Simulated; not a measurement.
**A trial form of ZnGe2N2**

All numbers below come from DFT PBE, scalar-relativistic, plane waves, PAW. Cutoff 420 eV, Gaussian smearing, Γ-centred meshes. Cell and atoms relax first on a coarse mesh, the cell is then made exact in the group found at 0.06 to 0.08 Å, and last on a converged mesh; the steps can't lower the symmetry of their start. No spin polarisation.

The guess for ZnGe2N2 was proposed by analogy with related compounds (Ibam, No. 72). Its size is a guess.

```
CELL_PARAMETERS angstrom
-2.85000 4.50000 2.75000
2.85000 -4.50000 2.75000
2.85000 4.50000 -2.75000
ATOMIC_POSITIONS crystal
Zn 0.75000 0.75000 0.00000
Zn 0.25000 0.25000 0.00000
Ge 0.84500 0.66000 0.50500
Ge 0.15500 0.34000 0.49500
Ge 0.34500 0.84000 0.18500
Ge 0.65500 0.16000 0.81500
N 0.62000 0.69000 0.31000
N 0.38000 0.31000 0.69000
N 0.12000 0.81000 0.93000
N 0.88000 0.19000 0.07000
```

Energies over the elements count from the elements' standard structures at the same level (N₂ as a molecule), with no fitted energy shifts.

Task: Which structure results?

Result: The symmetry stays Ibam (No. 72). The volume per atom stays near 14.1 Å³. The shortest distance goes from 2.03 Å (Ge–N) to 1.90 Å (Ge–N). The end is written in a standard setting, so origin, axes and order of atoms can differ from the start's. Conventional cell: a = 5.695 Å, b = 8.936 Å, c = 5.539 Å. Around Zn lie 4 N at 2.07 Å; Ge is surrounded by 2 N at 1.90–1.96 Å; N is surrounded by 2 Ge at 1.90–1.96 Å and 2 Zn at 2.07 Å.

```yaml
crystal:
  lattice:
    - [-2.84753, 4.46807, 2.76934]
    - [2.84753, -4.46807, 2.76934]
    - [2.84753, 4.46807, -2.76934]
  atoms:
    - { symbol: Zn, position: [0.75000, 0.75000, 0.00000] }
    - { symbol: Zn, position: [0.25000, 0.25000, 0.00000] }
    - { symbol: Ge, position: [0.84388, 0.46152, 0.30540] }
    - { symbol: Ge, position: [0.15612, 0.53848, 0.69460] }
    - { symbol: Ge, position: [0.34388, 0.03848, 0.38236] }
    - { symbol: Ge, position: [0.65612, 0.96152, 0.61764] }
    - { symbol: N, position: [0.65202, 0.62816, 0.28018] }
    - { symbol: N, position: [0.34798, 0.37184, 0.71982] }
    - { symbol: N, position: [0.15202, 0.87184, 0.02386] }
    - { symbol: N, position: [0.84798, 0.12816, 0.97614] }
```

Task: Give its energy and gap.

Result: The formation energy is +0.25 eV/atom and the gap on the 8×8×8 mesh of the 10-atom cell is 0 eV (a metal).

It can't be a ground state, since the elements alone are lower.

The last run used Gaussian smearing of 0.10 eV. The zero gap may come from the functional, which often closes small gaps. A structure relaxed within its symmetry needn't be a true minimum. Another cell of the same search, in Cmc2_1, lies 52 meV/atom lower, so this cell isn't the stable form at this level.

Timing: 3 of the runs behind this (PBE cell relaxation; inputs of 10 atoms) needed 75 s to 10 min of wall time each, on one thread of Intel Xeon at 2.7 GHz. Launch command: `dft run input.yaml --threads 1 --pin off --max-ram 2560MiB --backend cpu --events-out ev --progress --plain --runs-dir out`. The hosts were shared, and the program was a development build.
